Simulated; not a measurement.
# SnO2: from a guess to a relaxed structure

Aim: relax a trial structure of SnO2 and see where it ends.

Program: an electronic-structure code. Level of theory: DFT PBE+D3(BJ), scalar-relativistic, plane waves, PAW. These are calculated values, not measurements.

1 further run of the same task is left out (it didn't finish).

## 1. The system as given

It takes space group P-3m1 (No. 164, trigonal). The conventional cell has a = 3.025 Å, b = 3.025 Å, c = 4.776 Å, α = 90.00°, β = 90.00°, γ = 120.00°. Around Sn (site symmetry -3m) lie 6 O at 2.15 Å. Around O (site symmetry 3m) lie 3 Sn at 2.15 Å.

Structure file:

```
CELL_PARAMETERS angstrom
3.02464 0.00000 0.00000
-1.51232 2.61942 0.00000
0.00000 0.00000 4.77582
ATOMIC_POSITIONS crystal
Sn 0.00000 0.00000 0.50000
O 0.33333 0.66667 0.76086
O 0.66667 0.33333 0.23914
```

A structure generator made this guess: close-packed anion layers stacked AB|A, with sites between them filled layer by layer (P-3m1, No. 164). The dimensions are guesses.

## 2. A first look at the guess

The input, input.yaml:

```yaml
crystal:
  lattice:
    - [3.02464479, 0.0, 0.0]
    - [-1.51232239, 2.61941922, 0.0]
    - [0.0, 0.0, 4.77581751]
  atoms:
    - { symbol: Sn, position: [0.0, 0.0, 0.5] }
    - { symbol: O, position: [0.33333333, 0.66666667, 0.76086494] }
    - { symbol: O, position: [0.66666667, 0.33333333, 0.23913506] }
basis:
  ecutwfc: 420
kpoints:
  mp_grid: { grid: [6, 6, 4] }
hamiltonian:
  xc: pbe
  dispersion: d3bj
scf:
  occupations: { method: gaussian, width: 0.1 }
  lower_state_search: "off"
output:
  forces: true
  stress: true
  eigenvalues: true
```

Started as:

```sh
> dft run input.yaml --threads 1 --pin off --max-ram 2048MiB --backend cpu --events-out ev --progress --plain --runs-dir out
```

The log of the run, cut to the lines that bear on the results:

```text
[...]
SCF converged after 6 iterations
Free energy (F): -7158.335451 eV
[...]
E sigma→0 (E₀):  -7158.335451 eV
Fermi energy:    8.980409 eV
[...]
--- Forces (eV/Å), atoms counted from 1 ---
  atom   1  Sn     0.00000000     0.00000000     0.00000000
  atom   2  O     -0.00000000     0.00000000    -2.26677814
  atom   3  O      0.00000000    -0.00000000     2.26677814
[...]
--- Stress (GPa, compression-positive) ---
       15.220853      -0.000000       0.000000
       -0.000000      15.220853       0.000000
        0.000000       0.000000     -20.373676
  P = ⅓ Tr σ = 3.3560 GPa (33.560 kbar)
--- Band table (eV; the first three rows and the last of 24) ---
  k-point 0: bands = ["-12.0294", "-12.0294", "-11.9906", "-11.6644", "-11.6644", "-10.2450", "-8.5084", "2.3160", "7.3146", "7.3146", "7.6412", "7.6412", "7.8437", "10.0936", "14.2283", "20.7387", "20.7387"]
[...]
```

Run time: 0.97 s. Hardware: 1 thread of Arm Neoverse V2, shared host; peak memory 0.28 GiB.

Read-out: pressure 3.4 GPa, largest force 2.27 eV/Å, gap on this mesh 2.23 eV. A cheap, loose relaxation comes first.

## 3. Coarse relaxation

input.yaml, as its differences from that of step 2:

```diff
@@ -23 +23,6 @@
   eigenvalues: true
+relax:
+  adjacent_minimum: "off"
+  f_tol: 0.04
+  max_steps: 70
+  cell: { stress_tol: 0.4 }
```

Started as:

```sh
> dft run input.yaml --threads 1 --pin off --max-ram 2048MiB --backend cpu --events-out ev --progress --plain --runs-dir out
```

The log of the run:

```text
Warning: RAYON_NUM_THREADS=1 ignored (pool sized by the plan → 1); use --threads N
Engine: dft, aarch64-unknown-linux-gnu
Pseudopotentials: kind: paw
Pseudopotential: Sn, paw, valence charge 14, recommended cutoff 420 eV (normal), Sn.paw
Pseudopotential: O, paw, valence charge 6, recommended cutoff 420 eV (normal), O.paw
Functional definition: PBE
  parameter kappa = 0.804
  parameter beta = 0.06672455060314922
  exchange = pbe_x(kappa = kappa, mu = beta*pi^2/3)
  correlation = pbe_c(beta = beta)
Crystal: 3 atoms, lattice volume = 37.838 Å³
Basis set: ecut = 420 eV, 723 PW (Γ), exchange–correlation on 48×48×64 points (8 copies of the dense FFT grid, shifted against one another)
Bands: 17, of which v1, the nominal top of the filled ones, is band 13 counted from 1 (12 counted from 0)
Symmetry: 12 space group operations
Space group: P-3m1 (ITA 164), of the structure as read, at distance tolerance 3.4e-5 Å
k-points: 24 of 144
Non-local potential: Sn, projectors of the file, l = 0: 2, l = 1: 2, l = 2: 2, l = 3: 2
Non-local potential: O, projectors of the file, l = 0: 2, l = 1: 2, l = 2: 1
PAW form: soft (Blöchl's): semilocal exchange-correlation on the pseudo side does not see the compensation charge
PAW one-centre angular grid: Sn, 590 points (default); XC on 64 Gauss nodes
PAW one-centre angular grid: O, 110 points (default); XC on 64 Gauss nodes
Initial density: superposition of atomic densities (neutral atoms: chi_scale 0, normalization atom), corrected by the library's trained network
Initial wavefunctions: pseudopotential atomic-orbital guess
Functional: x = pbe(κ = 0.804, μ = 0.2195149727645171), c = pbe(β = 0.06672455060314922)
SCF iter   1: F=—  HF=-7158.337718 eV  |F-HF|=—  |Δ(HF+E_count)|=         —  Δρ=4.05e-3  dr2=7.78e-3  ethr=1.77e-3  ⟨swp⟩=5.5  Hψ=2156  notcnv=0
preconditioner: auto → none  [insulator: Δε(μ)=2.199 eV  Ē_g=19.553 eV  σ=0.100 eV  W_gap=1.00  n_scr=8 (ndim 8)  ℏωp=30.8 eV  f_vac=0.061  D(μ)=0.00/eV (n_scr^D=0)  ε∞_Penn≈3.5]
SCF iter   2: F=—  HF=-7158.336423 eV  |F-HF|=—  |Δ(HF+E_count)|=   1.29e-3  Δρ=3.40e-3  dr2=4.18e-3  ethr=2.99e-5  ⟨swp⟩=2.9  Hψ=896  notcnv=0
SCF iter   3: F=—  HF=-7158.335389 eV  |F-HF|=—  |Δ(HF+E_count)|=   1.03e-3  Δρ=8.65e-4  dr2=1.26e-4  ethr=1.61e-5  ⟨swp⟩=2.0  Hψ=517  notcnv=0
SCF iter   4: F=—  HF=-7158.335474 eV  |F-HF|=—  |Δ(HF+E_count)|=   8.46e-5  Δρ=1.96e-4  dr2=8.04e-6  ethr=4.84e-7  ⟨swp⟩=2.1  Hψ=709  notcnv=0
SCF iter   5: F=—  HF=-7158.335450 eV  |F-HF|=—  |Δ(HF+E_count)|=   2.34e-5  Δρ=7.07e-5  dr2=9.40e-7  ethr=3.09e-8  ⟨swp⟩=2.1  Hψ=668  notcnv=0
SCF iter   6: F=-7158.335451 eV  HF=-7158.335451 eV  |F-HF|=8.85e-8  |Δ(HF+E_count)|=   4.75e-7  Δρ=1.70e-5  dr2=8.10e-8  ethr=3.85e-10  ⟨swp⟩=4.4  Hψ=2165  notcnv=0
SCF 1 converged in 6 iterations: F = -7158.335451 eV  dr2 = 8.10e-8
relax step   1: F+E_penalty+E_count = -7158.33545055 eV  Δ(F+E_penalty+E_count) = +0.000e0 eV  max|allowed force component| = 2.267e0 eV/Å  Δτ_max = 0.0000 Å  P = +3.356 GPa  Ω = 37.838 Å³  (6 SCF iters, dr2 threshold 1.00e-7 eV, accepted)
Crystal: 3 atoms, lattice volume = 40.619 Å³
Basis set: ecut = 420 eV, 795 PW (Γ), exchange–correlation on 48×48×64 points (8 copies of the dense FFT grid, shifted against one another)
Initial density: handed on by an earlier stage of this run
Initial wavefunctions: those handed on with the density
iter 1 solved again at ethr=5.74e-4 eV; its pass at ethr=3.10e-3 eV (dr2=1.49e-1 eV) is discarded
SCF iter   1: F=—  HF=-7159.012821 eV  |F-HF|=—  |Δ(HF+E_count)|=         —  Δρ=2.46e-2  dr2=1.50e-1  ethr=5.74e-4  ⟨swp⟩=1.0  Hψ=2793  notcnv=0
preconditioner: auto → none  [insulator: Δε(μ)=2.289 eV  Ē_g=19.699 eV  σ=0.100 eV  W_gap=1.00  n_scr=8 (ndim 8)  ℏωp=29.7 eV  f_vac=0.123  D(μ)=0.00/eV (n_scr^D=0)  ε∞_Penn≈3.3]
SCF iter   2: F=—  HF=-7158.988449 eV  |F-HF|=—  |Δ(HF+E_count)|=   2.44e-2  Δρ=1.30e-2  dr2=5.46e-2  ethr=5.74e-4  ⟨swp⟩=2.1  Hψ=684  notcnv=0
SCF iter   3: F=—  HF=-7158.975880 eV  |F-HF|=—  |Δ(HF+E_count)|=   1.26e-2  Δρ=5.27e-3  dr2=3.87e-3  ethr=2.10e-4  ⟨swp⟩=2.0  Hψ=728  notcnv=0
SCF iter   4: F=—  HF=-7158.976509 eV  |F-HF|=—  |Δ(HF+E_count)|=   6.29e-4  Δρ=5.46e-4  dr2=3.49e-5  ethr=1.49e-5  ⟨swp⟩=2.2  Hψ=619  notcnv=0
SCF iter   5: F=—  HF=-7158.976567 eV  |F-HF|=—  |Δ(HF+E_count)|=   5.77e-5  Δρ=6.08e-5  dr2=1.44e-6  ethr=1.34e-7  ⟨swp⟩=2.5  Hψ=671  notcnv=0
SCF iter   6: F=-7158.976567 eV  HF=-7158.976567 eV  |F-HF|=8.71e-9  |Δ(HF+E_count)|=   1.29e-7  Δρ=1.67e-5  dr2=4.79e-8  ethr=1.15e-9  ⟨swp⟩=6.9  Hψ=2031  notcnv=0
SCF 2 converged in 6 iterations: F = -7158.976567 eV  dr2 = 4.79e-8
relax step   2: F+E_penalty+E_count = -7158.97656676 eV  Δ(F+E_penalty+E_count) = -6.411e-1 eV  max|allowed force component| = 6.217e-1 eV/Å  Δτ_max = 0.1458 Å  P = -0.939 GPa  Ω = 40.619 Å³  energy of the carried Pulay correction = -1.414e-2 eV  (6 SCF iters, dr2 threshold 3.00e-7 eV, accepted)
Crystal: 3 atoms, lattice volume = 40.484 Å³
Basis set: ecut = 420 eV, 783 PW (Γ), exchange–correlation on 48×48×64 points (8 copies of the dense FFT grid, shifted against one another)
iter 1 solved again at ethr=1.12e-4 eV; its pass at ethr=3.10e-3 eV (dr2=2.92e-2 eV) is discarded
SCF iter   1: F=—  HF=-7159.013241 eV  |F-HF|=—  |Δ(HF+E_count)|=         —  Δρ=1.13e-2  dr2=2.99e-2  ethr=1.12e-4  ⟨swp⟩=1.0  Hψ=2443  notcnv=0
preconditioner: auto → none  [insulator: Δε(μ)=2.268 eV  Ē_g=20.044 eV  σ=0.100 eV  W_gap=1.00  n_scr=8 (ndim 8)  ℏωp=29.8 eV  f_vac=0.128  D(μ)=0.00/eV (n_scr^D=0)  ε∞_Penn≈3.2]
SCF iter   2: F=—  HF=-7159.007418 eV  |F-HF|=—  |Δ(HF+E_count)|=   5.82e-3  Δρ=5.36e-3  dr2=8.06e-3  ethr=1.12e-4  ⟨swp⟩=2.0  Hψ=680  notcnv=0
SCF iter   3: F=—  HF=-7159.005450 eV  |F-HF|=—  |Δ(HF+E_count)|=   1.97e-3  Δρ=2.09e-3  dr2=4.10e-4  ethr=3.10e-5  ⟨swp⟩=2.0  Hψ=539  notcnv=0
SCF iter   4: F=—  HF=-7159.005587 eV  |F-HF|=—  |Δ(HF+E_count)|=   1.37e-4  Δρ=4.14e-4  dr2=1.69e-5  ethr=1.58e-6  ⟨swp⟩=2.5  Hψ=600  notcnv=0
SCF iter   5: F=—  HF=-7159.005552 eV  |F-HF|=—  |Δ(HF+E_count)|=   3.56e-5  Δρ=5.58e-5  dr2=3.60e-7  ethr=6.51e-8  ⟨swp⟩=2.4  Hψ=637  notcnv=0
SCF iter   6: F=-7159.005552 eV  HF=-7159.005552 eV  |F-HF|=1.89e-9  |Δ(HF+E_count)|=   2.36e-7  Δρ=6.67e-6  dr2=6.95e-9  ethr=1.15e-9  ⟨swp⟩=5.1  Hψ=1813  notcnv=0
SCF 3 converged in 6 iterations: F = -7159.005552 eV  dr2 = 6.95e-9
relax step   3: F+E_penalty+E_count = -7159.00555185 eV  Δ(F+E_penalty+E_count) = -2.899e-2 eV  max|allowed force component| = 2.416e-1 eV/Å  Δτ_max = 0.0567 Å  P = +3.789 GPa  Ω = 40.484 Å³  energy of the carried Pulay correction = -1.348e-2 eV  (6 SCF iters, dr2 threshold 3.00e-7 eV, accepted)
Crystal: 3 atoms, lattice volume = 40.970 Å³
Basis set: ecut = 420 eV, 807 PW (Γ), exchange–correlation on 48×48×64 points (8 copies of the dense FFT grid, shifted against one another)
iter 1 solved again at ethr=1.93e-5 eV; its pass at ethr=3.10e-3 eV (dr2=5.02e-3 eV) is discarded
SCF iter   1: F=—  HF=-7159.016022 eV  |F-HF|=—  |Δ(HF+E_count)|=         —  Δρ=4.26e-3  dr2=5.07e-3  ethr=1.93e-5  ⟨swp⟩=1.0  Hψ=2401  notcnv=0
preconditioner: auto → none  [insulator: Δε(μ)=1.931 eV  Ē_g=19.834 eV  σ=0.100 eV  W_gap=1.00  n_scr=8 (ndim 8)  ℏωp=29.6 eV  f_vac=0.120  D(μ)=0.00/eV (n_scr^D=0)  ε∞_Penn≈3.2]
SCF iter   2: F=—  HF=-7159.014910 eV  |F-HF|=—  |Δ(HF+E_count)|=   1.11e-3  Δρ=1.98e-3  dr2=1.18e-3  ethr=1.93e-5  ⟨swp⟩=2.0  Hψ=591  notcnv=0
SCF iter   3: F=—  HF=-7159.014609 eV  |F-HF|=—  |Δ(HF+E_count)|=   3.01e-4  Δρ=5.94e-4  dr2=4.41e-5  ethr=4.53e-6  ⟨swp⟩=2.1  Hψ=547  notcnv=0
SCF iter   4: F=—  HF=-7159.014582 eV  |F-HF|=—  |Δ(HF+E_count)|=   2.69e-5  Δρ=1.98e-4  dr2=4.20e-6  ethr=1.69e-7  ⟨swp⟩=2.4  Hψ=596  notcnv=0
SCF iter   5: F=-7159.014586 eV  HF=-7159.014586 eV  |F-HF|=2.38e-8  |Δ(HF+E_count)|=   3.95e-6  Δρ=1.83e-5  dr2=5.75e-8  ethr=1.15e-9  ⟨swp⟩=3.9  Hψ=1971  notcnv=0
SCF 4 converged in 5 iterations: F = -7159.014586 eV  dr2 = 5.75e-8
relax step   4: F+E_penalty+E_count = -7159.01458627 eV  Δ(F+E_penalty+E_count) = -9.034e-3 eV  max|allowed force component| = 6.241e-3 eV/Å  Δτ_max = 0.0098 Å  P = -0.067 GPa  Ω = 40.970 Å³  energy of the carried Pulay correction = -1.586e-2 eV  (5 SCF iters, dr2 threshold 3.00e-7 eV, accepted)
Initial wavefunctions: pseudopotential atomic-orbital guess (no wavefunctions were taken with the density)
iter 1 solved again at ethr=4.93e-7 eV; its pass at ethr=3.10e-3 eV (dr2=1.28e-4 eV) is discarded
SCF iter   1: F=—  HF=-7159.047215 eV  |F-HF|=—  |Δ(HF+E_count)|=         —  Δρ=1.30e-3  dr2=1.05e-4  ethr=4.93e-7  ⟨swp⟩=2.2  Hψ=3047  notcnv=0
preconditioner: auto → none  [insulator: Δε(μ)=1.960 eV  Ē_g=19.845 eV  σ=0.100 eV  W_gap=1.00  n_scr=8 (ndim 8)  ℏωp=29.6 eV  f_vac=0.120  D(μ)=0.00/eV (n_scr^D=0)  ε∞_Penn≈3.2]
SCF iter   2: F=—  HF=-7159.047488 eV  |F-HF|=—  |Δ(HF+E_count)|=   2.73e-4  Δρ=6.05e-4  dr2=3.56e-5  ethr=4.02e-7  ⟨swp⟩=2.0  Hψ=590  notcnv=0
SCF iter   3: F=—  HF=-7159.047519 eV  |F-HF|=—  |Δ(HF+E_count)|=   3.13e-5  Δρ=2.99e-4  dr2=8.46e-6  ethr=1.37e-7  ⟨swp⟩=2.0  Hψ=540  notcnv=0
SCF iter   4: F=—  HF=-7159.047537 eV  |F-HF|=—  |Δ(HF+E_count)|=   1.75e-5  Δρ=2.98e-5  dr2=9.07e-8  ethr=3.25e-8  ⟨swp⟩=2.0  Hψ=600  notcnv=0
SCF iter   5: F=—  HF=-7159.047535 eV  |F-HF|=—  |Δ(HF+E_count)|=   2.03e-6  Δρ=7.82e-6  dr2=7.36e-9  ethr=3.49e-10  ⟨swp⟩=2.8  Hψ=685  notcnv=0
SCF iter   6: F=-7159.047535 eV  HF=-7159.047535 eV  |F-HF|=5.28e-11  |Δ(HF+E_count)|=   1.21e-8  Δρ=4.14e-7  dr2=2.79e-11  ethr=7.38e-12  ⟨swp⟩=5.0  Hψ=1456  notcnv=0
SCF 5 converged in 6 iterations: F = -7159.047535 eV  dr2 = 2.79e-11
relax step   5: F+E_penalty+E_count = -7159.04753462 eV  Δ(F+E_penalty+E_count) = -3.295e-2 eV  max|allowed force component| = 1.242e-3 eV/Å  Δτ_max = 0.0000 Å  P = +0.957 GPa  Ω = 40.970 Å³  stress off target by 1.44e0 GPa  SCF on the basis re-selected at this cell (its energy is not comparable with the rows above)  (6 SCF iters)
basis re-selected at this cell: Δ(F+E_penalty+E_count) = -3.295e-2 eV, ΔP = +1.024 GPa vs the last step (what re-selecting the basis moved, of the pressure what is left beyond the Pulay correction that the steps carried, after the strain that the cell walked since its last selection, with what the two solves' SCF thresholds leave and, on support functions, any second-order correction that the steps lacked; it is no measure of the basis error at this ecutwfc). This SCF's stress stands 1.44e0 GPa from its target on what of the cell is left free (relax.cell.stress_tol is 4.00e-1 GPa) and its largest allowed force component is 1.24e-3 eV/Å (relax.f_tol is 4.00e-2 eV/Å): not within both, so this SCF does not close the relaxation
Crystal: 3 atoms, lattice volume = 41.155 Å³
iter 1 solved again at ethr=7.89e-7 eV; its pass at ethr=3.10e-3 eV (dr2=2.05e-4 eV) is discarded
SCF iter   1: F=—  HF=-7159.048157 eV  |F-HF|=—  |Δ(HF+E_count)|=         —  Δρ=7.33e-4  dr2=1.53e-4  ethr=7.89e-7  ⟨swp⟩=3.0  Hψ=2492  notcnv=0
preconditioner: auto → none  [insulator: Δε(μ)=1.888 eV  Ē_g=19.796 eV  σ=0.100 eV  W_gap=1.00  n_scr=8 (ndim 8)  ℏωp=29.5 eV  f_vac=0.120  D(μ)=0.00/eV (n_scr^D=0)  ε∞_Penn≈3.2]
SCF iter   2: F=—  HF=-7159.048080 eV  |F-HF|=—  |Δ(HF+E_count)|=   7.68e-5  Δρ=3.31e-4  dr2=2.44e-5  ethr=5.87e-7  ⟨swp⟩=2.8  Hψ=696  notcnv=0
SCF iter   3: F=—  HF=-7159.048079 eV  |F-HF|=—  |Δ(HF+E_count)|=   1.13e-6  Δρ=1.52e-4  dr2=6.91e-6  ethr=9.40e-8  ⟨swp⟩=2.0  Hψ=572  notcnv=0
SCF iter   4: F=-7159.048079 eV  HF=-7159.048079 eV  |F-HF|=7.69e-8  |Δ(HF+E_count)|=   1.14e-7  Δρ=3.94e-5  dr2=2.49e-7  ethr=1.15e-9  ⟨swp⟩=4.3  Hψ=1942  notcnv=0
SCF 6 converged in 4 iterations: F = -7159.048079 eV  dr2 = 2.49e-7
relax step   6: F+E_penalty+E_count = -7159.04807901 eV  Δ(F+E_penalty+E_count) = -5.444e-4 eV  max|allowed force component| = 1.965e-3 eV/Å  Δτ_max = 0.0026 Å  P = +0.107 GPa  Ω = 41.155 Å³  energy of the carried Pulay correction = -8.862e-4 eV  (4 SCF iters, dr2 threshold 3.00e-7 eV, accepted)
iter 1 solved again at ethr=9.87e-8 eV; its pass at ethr=3.10e-3 eV (dr2=2.57e-5 eV) is discarded
SCF iter   1: F=—  HF=-7159.049323 eV  |F-HF|=—  |Δ(HF+E_count)|=         —  Δρ=9.65e-5  dr2=6.01e-7  ethr=9.87e-8  ⟨swp⟩=3.3  Hψ=3331  notcnv=0
preconditioner: auto → none  [insulator: Δε(μ)=1.889 eV  Ē_g=19.800 eV  σ=0.100 eV  W_gap=1.00  n_scr=8 (ndim 8)  ℏωp=29.5 eV  f_vac=0.120  D(μ)=0.00/eV (n_scr^D=0)  ε∞_Penn≈3.2]
SCF iter   2: F=—  HF=-7159.049301 eV  |F-HF|=—  |Δ(HF+E_count)|=   2.21e-5  Δρ=4.51e-5  dr2=2.01e-7  ethr=2.31e-9  ⟨swp⟩=2.0  Hψ=580  notcnv=0
SCF iter   3: F=—  HF=-7159.049307 eV  |F-HF|=—  |Δ(HF+E_count)|=   6.66e-6  Δρ=2.38e-5  dr2=4.68e-8  ethr=7.74e-10  ⟨swp⟩=2.0  Hψ=545  notcnv=0
SCF iter   4: F=-7159.049309 eV  HF=-7159.049309 eV  |F-HF|=6.71e-9  |Δ(HF+E_count)|=   2.06e-6  Δρ=2.00e-6  dr2=4.39e-10  ethr=7.38e-12  ⟨swp⟩=3.8  Hψ=1751  notcnv=0
SCF 7 converged in 4 iterations: F = -7159.049309 eV  dr2 = 4.39e-10
relax step   7: F+E_penalty+E_count = -7159.04930939 eV  Δ(F+E_penalty+E_count) = -1.230e-3 eV  max|allowed force component| = 1.576e-3 eV/Å  Δτ_max = 0.0000 Å  P = +0.117 GPa  Ω = 41.155 Å³  stress off target by 1.88e-1 GPa  SCF on the basis re-selected at this cell (its energy is not comparable with the rows above)  (4 SCF iters)
basis re-selected at this cell: Δ(F+E_penalty+E_count) = -1.230e-3 eV, ΔP = +0.010 GPa vs the last step (what re-selecting the basis moved, of the pressure what is left beyond the Pulay correction that the steps carried, after the strain that the cell walked since its last selection, with what the two solves' SCF thresholds leave and, on support functions, any second-order correction that the steps lacked; it is no measure of the basis error at this ecutwfc). This SCF's stress stands 1.88e-1 GPa from its target on what of the cell is left free (relax.cell.stress_tol is 4.00e-1 GPa) and its largest allowed force component is 1.58e-3 eV/Å (relax.f_tol is 4.00e-2 eV/Å): within both
SCF converged after 4 iterations
Free energy (F): -7159.049309 eV
Harris-Foulkes:  -7159.049309 eV  (|F-HF|=6.71e-9)
Internal energy: -7159.049309 eV  (E = F + TS)
E sigma→0 (E₀):  -7159.049309 eV
Fermi energy:    7.889943 eV
--- Per-component energies (eV) ---
  E_band       = -112.870191
  E_kinetic    = 538.602541
  E_local      = -1825.980803  (includes V_loc(G=0)·N_el)
  E_nonlocal   = 66.454175
  E_hartree    = 915.969466
  E_xc         = -527.313847
  E_vxc        = -281.589224  (∫ρ·V_xc dr)
  E_paw        = -4462.510854  (= ΣΔE_a)
  E_vpaw       = -442.300637  (= ΣTr[D̂ρ^β])
  E_aug_tail   = 0.004825  (compensation charges beyond the density's cutoff)
  E_ewald      = -1863.709324
  E_disp       = -0.565488  (pairwise vdW)
  E_smearing   = -0.000000  (= −TS)
  E_closure    = 0.000000  (closes the sum)
  Σ components = -7159.049309   (vs F -7159.049309, Δ=0.00e0)
--- Forces (eV/Å), atoms counted from 1 ---
  atom   1  Sn     0.00000000     0.00000000     0.00000000
  atom   2  O      0.00000000     0.00000000    -0.00157562
  atom   3  O     -0.00000000    -0.00000000     0.00157562
  max |Σ_I F_I| component: 2.78e-17 eV/Å
--- Stress (GPa, compression-positive) ---
        0.188045      -0.000000      -0.000000
       -0.000000       0.188045       0.000000
       -0.000000       0.000000      -0.025580
  P = ⅓ Tr σ = 0.1168 GPa (1.168 kbar)
--- Band table (eV; the first three rows and the last of 24) ---
  k-point 0: bands = ["-13.1389", "-12.9196", "-12.9196", "-12.7208", "-12.7208", "-11.1512", "-9.2754", "2.8929", "5.5962", "5.5962", "5.9765", "5.9765", "6.8852", "8.8295", "12.7805", "18.1938", "18.1938"]
  k-point 1: bands = ["-13.1368", "-12.9196", "-12.9196", "-12.7211", "-12.7211", "-11.0822", "-9.3751", "3.1187", "5.5629", "5.5629", "6.0202", "6.0202", "6.1225", "9.6348", "12.6728", "18.1574", "18.1574"]
  k-point 2: bands = ["-13.1347", "-12.9195", "-12.9195", "-12.7214", "-12.7214", "-11.0047", "-9.4829", "3.4179", "5.4904", "5.5356", "5.5356", "6.0593", "6.0593", "10.3139", "12.4718", "18.1234", "18.1234"]
  k-point 23: bands = ["-13.3592", "-13.3592", "-12.7462", "-12.7462", "-12.7173", "-8.7793", "-8.7793", "0.4929", "3.0078", "3.0078", "3.9538", "6.8525", "6.8525", "13.1129", "15.9645", "17.1389", "17.1389"]
--- Relaxed structure (5 steps of the walk, 5 accepted, 2 SCFs on fresh bases) ---
  F+E_penalty+E_count = -7159.04930939 eV   max|allowed force component| = 1.576e-3 eV/Å   (the final SCF, on the basis selected at the relaxed cell)
  cell:  # Å, volume = 41.1551 Å³
    - [3.2145732177351083, -3.0680208675895273e-9, 8.213083725089945e-33]
    - [-1.6072866062105702, 2.7839020704177, -9.816769055778079e-33]
    - [1.2968196862874256e-32, -1.0411087622307504e-32, 4.598824793168659]
  atoms:
    - { symbol: Sn, position: [-9.837511154087294e-35, -1.6338905623342732e-35, 0.5] }
    - { symbol: O, position: [0.33333333333333337, 0.6666666666666667, 0.7199820725179056] }
    - { symbol: O, position: [0.6666666666666667, 0.33333333333333337, 0.28001792748209475] }
```

It took 7.2 s on 1 thread of Arm Neoverse V2, shared host; peak memory 0.3 GiB.

The steps of the relaxation:

```
step  energy from step 1 (eV/cell)  largest force component (eV/Å)  pressure (GPa)  volume (Å³)
   1                        0.0000                          2.2668            3.36        37.84
   2                       -0.6411                          0.6217           -0.94        40.62
   3                       -0.6701                          0.2416            3.79        40.48
   4                       -0.6791                          0.0062           -0.07        40.97
   5                       -0.7121                          0.0012            0.96        40.97
   6                       -0.7126                          0.0020            0.11        41.16
   7                       -0.7139                          0.0016            0.12        41.16
```

Step 1 is the start. Steps 5, 7 each repeat the geometry before them on a plane-wave basis chosen anew, so the energy can jump there without any move.

|  | before | after | change |
| --- | --- | --- | --- |
| a (Å) | 3.025 | 3.215 | +6.3 % |
| b (Å) | 3.025 | 3.215 | +6.3 % |
| c (Å) | 4.776 | 4.599 | -3.7 % |
| volume (Å³/atom) | 12.61 | 13.72 | +8.8 % |
| shortest distance (Å) | 2.145 | 2.114 | -1.5 % |
| space group (0.01 Å) | P-3m1 | P-3m1 | same |

The run keeps the 12 symmetry operations of the start, so it could not have lowered the symmetry.

(Part 1 of 2 ends here.)
